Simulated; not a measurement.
**Structure search for AlB2P3**

Level of theory: DFT PBE, scalar-relativistic, plane waves, PAW. All cells share a 420 eV cutoff and Γ-centred k meshes spaced at most about 0.3 Å⁻¹ (about 0.25 or finer for metals, 2π included). No spin polarisation.

Energies over the elements count from the elements' standard structures at the same level, with no fitted energy shifts. The references include black phosphorus.

Temperature and zero-point effects are left out. Only the structures computed here compete, so a lower one can exist. For metals, differences of a few meV/atom aren't resolved. No dispersion correction is applied, so the spacing and binding between layers, chains or molecules are poorly described (P4mm), and this can change margins and order among such cells. Kohn–Sham gaps at this level usually fall short of measured ones. The reference form of P is held partly by dispersion forces, which this level lacks.

Invented guesses were relaxed alike, and ends that match in structure were merged. ΔE counts from the first row. Coordination counts P atoms around Al and B (those within 1.25 times the shortest such distance or 1.15 times the sum of covalent radii, 1.27 where that leaves under three; a plus sign parts nearer from farther groups; the shortest distance is added where it exceeds 1.18 times the sum of covalent radii). The ends were matched against large subsets of the Crystallography Open Database and the Materials Project, so a missing match doesn't prove that a structure is unreported.

```csv
#,reached from,type and space group,atoms,Å³/atom,coordination,ΔE (meV/atom),gap on mesh (eV),in databases
1,Al and B ordered on zinc blende sites,I-4m2 (No. 119),6,14.5,"Al 4, B 4",0,0.63,no match
2,Al and B ordered on wurtzite sites,P31m (No. 157),12,14.6,"Al 4, B 4",32,0.96,no match
3,Al and B ordered on zinc blende sites,P3m1 (No. 156),6,14.6,"Al 4, B 4",42,0.22,no match
4,Al and B ordered on wurtzite sites,P6_3mc (No. 186),12,14.5,"Al 4, B 4",55,0.18,no match
5,MnAl2Cr3 type (P4mm),P4mm (No. 99),6,14.8,"Al 1, B 4",838,0.00,no match
6,random cell,P6mm (No. 183),6,12.7,"Al 2, B 1",985,0.00,no match
7,YCo3B2 type (P6/mmm),P6/mmm (No. 191),6,12.5,"Al 12 from 3.1 Å, B 6",1033,0.00,no match
8,random cell,P6/mmm (No. 191),6,12.2,"Al 2+6, B 2+3",1039,0.00,no match
9,Dy2Al3Co type (R-3m),R-3m (No. 166),6,15.0,"Al 6, B 3",1320,0.00,no match
10,random cell,P4/mmm (No. 123),6,15.8,"Al 2, B 2",1333,0.00,no match
```

The lowest: Space group I-4m2 (No. 119), tetragonal, a = 3.394 Å, c = 15.087 Å. Around Al lie 4 P at 2.31 Å; around B lie 4 P at 2.02–2.03 Å; around P on a site of symmetry 2mm lie 2 B at 2.02 Å and 2 Al at 2.31 Å; around P on a site of symmetry -4m2 lie 4 B at 2.03 Å. Its energy over the elements is −0.283 eV/atom. A negative formation energy is needed for stability but isn't enough: competing phases decide. An observed structure of this formula, if there is one, may be missing.

```yaml
crystal:
  lattice:
    - [-1.69724, 1.69724, 7.54326]
    - [1.69724, -1.69724, 7.54326]
    - [1.69724, 1.69724, -7.54326]
  atoms:
    - { symbol: Al, position: [0.50000, 0.50000, 0.00000] }
    - { symbol: B, position: [0.82360, 0.82360, 0.00000] }
    - { symbol: B, position: [0.17640, 0.17640, 0.00000] }
    - { symbol: P, position: [0.39623, 0.89623, 0.50000] }
    - { symbol: P, position: [0.10377, 0.60377, 0.50000] }
    - { symbol: P, position: [0.75000, 0.25000, 0.50000] }
```

The second: Space group P31m (No. 157), trigonal, a = 5.949 Å, c = 5.728 Å. Al has 4 P at 2.28–2.33 Å; B on a site of symmetry 3m is surrounded by 3 P at 1.94 Å and 1 P at 2.10 Å; B on a site of symmetry m is surrounded by 4 P at 2.00–2.08 Å; around P on a site of symmetry 3m lie 4 B at 2.08–2.10 Å; 2 more sites not described. Counting P atoms around Al and B, the first and the second both have Al 4, B 4. Shaken at random and relaxed again, row 2 came back. Shaken at random and relaxed again, row 3 came back. Cells without such a test can be saddle points. Some candidate types were left out of the draw beforehand, so a known form may be missing.
